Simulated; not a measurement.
Theory: DFT PBE, scalar-relativistic, plane waves, PAW. Settings: cutoff 420 eV, Γ-centred meshes spaced at most about 0.3 Å⁻¹, and about 0.25 Å⁻¹ or finer for metals (2π included), Gaussian smearing. No spin polarisation in the final relaxations.

All energies are static (0 K, no zero-point motion).

Two forms of Si were relaxed alike.

A.

```yaml
crystal:
  lattice:
    - [0.00000, 3.50716, 3.50716]
    - [3.50716, 0.00000, 3.50716]
    - [3.50716, 3.50716, 0.00000]
  atoms:
    - { symbol: Si, position: [0.62500, 0.12500, 0.12500] }
    - { symbol: Si, position: [0.12500, 0.12500, 0.62500] }
    - { symbol: Si, position: [0.12500, 0.62500, 0.12500] }
    - { symbol: Si, position: [0.12500, 0.12500, 0.12500] }
```

B.

```yaml
crystal:
  lattice:
    - [5.92327, 0.00000, 0.00000]
    - [0.00000, 4.47011, 0.00000]
    - [0.00000, 0.00000, 5.10566]
  atoms:
    - { symbol: Si, position: [0.41207, 0.25000, 0.00000] }
    - { symbol: Si, position: [0.58793, 0.75000, 0.50000] }
    - { symbol: Si, position: [0.58793, 0.75000, 0.00000] }
    - { symbol: Si, position: [0.41207, 0.25000, 0.50000] }
    - { symbol: Si, position: [0.92238, 0.55041, 0.25000] }
    - { symbol: Si, position: [0.07762, 0.44959, 0.75000] }
    - { symbol: Si, position: [0.07762, 0.05041, 0.25000] }
    - { symbol: Si, position: [0.92238, 0.94959, 0.75000] }
```

**Question.** Which is lower in energy, and by how much?

**Answer.** B is lower, by 181 meV/atom. A has space group Fd-3m (No. 227), 21.6 Å³/atom and no gap on its mesh; B has space group Pbcm (No. 57), 16.9 Å³/atom and no gap. Counting all near atoms (those within 1.25 times the shortest such distance or 1.15 times the sum of covalent radii; a plus sign parts nearer from farther groups; a slash parts the counts of unlike sites), A has Si 6 and B has Si 4+2/6. The denser one is the lower, and pressure would at first widen the difference. Both come from invented guesses. A third cell relaxed alike, in C2/c, lies 52 meV/atom below the lower of the two. The part of the Crystallography Open Database at hand lists Si in space groups No. 64, 74, 164, 191, 194 and others; sharing a group (Fd-3m) doesn't make a cell the listed structure.

Cells relaxed within their symmetry can be saddle points.

Run times: 3 of the runs behind this (PBE cell relaxation; inputs of 4 to 8 atoms) needed 2.1 to 3.1 min of wall time each, on one thread of Arm Neoverse V1 or Arm Neoverse V2. Launch command: `dft run input.yaml --threads 1 --pin off --max-ram 2560MiB --backend cpu --events-out ev --progress --plain --runs-dir out`. The hosts were shared, and the program was a development build.
